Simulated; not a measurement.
Method: DFT PBE, scalar-relativistic, plane waves, PAW. Cutoff 420 eV, Γ-centred meshes of about 0.25 Å⁻¹ or finer for metals and 0.3 Å⁻¹ for insulators (2π included), Gaussian smearing. No spin polarisation.

Temperature and zero-point effects are left out.

Two relaxed structures of Ca₃As:

A. Space group R-3m (No. 166), trigonal, a = 4.248 Å, c = 30.098 Å. Ca on a site of symmetry -3m has 12 Ca at 4.25–4.28 Å; around Ca on a site of symmetry 3m lie 3 As at 2.88 Å, 3 Ca at 3.90 Å and 9 Ca at 4.25–4.28 Å; As has 6 Ca at 2.88 Å.

B. Space group P-6m2 (No. 187), hexagonal, a = 4.194 Å, c = 10.013 Å. Ca on a site of symmetry 3m has 3 As at 2.92 Å, 1 Ca at 3.26 Å and 9 Ca at 4.15–4.19 Å; Ca on a site of symmetry -6m2 is surrounded by 12 Ca at 4.15–4.19 Å; As has 6 Ca at 2.92 Å.

**Question.** Which would you expect to be lower, and how large is the difference?

**Answer.** A is lower, by 74 meV/atom. A has space group R-3m (No. 166), 39.2 Å³/atom and no gap on its mesh; B has space group P-6m2 (No. 187), 38.1 Å³/atom and no gap. Both come from trial cells of a structure search, whose lowest cell (Immm, 37.4 Å³/atom) lies 22 meV/atom below the lower of the two.

In R-3m, P-6m2 an odd number of electrons in the primitive cell allows no gap without spin; a larger cell or a magnetic state could open one. Cells relaxed within their symmetry can be saddle points. Some types were kept out of the candidates beforehand, so the set may lack a known form.

Timing: 3 of the runs behind this (PBE cell relaxation; inputs of 4 atoms) needed 4.5 to 8.9 min of wall time each, on one thread of AMD EPYC (Zen 3). Launch command: `dft run input.yaml --threads 1 --pin off --max-ram 2560MiB --backend cpu --events-out ev --progress --plain --runs-dir out`. The hosts were shared, and the program was a development build.
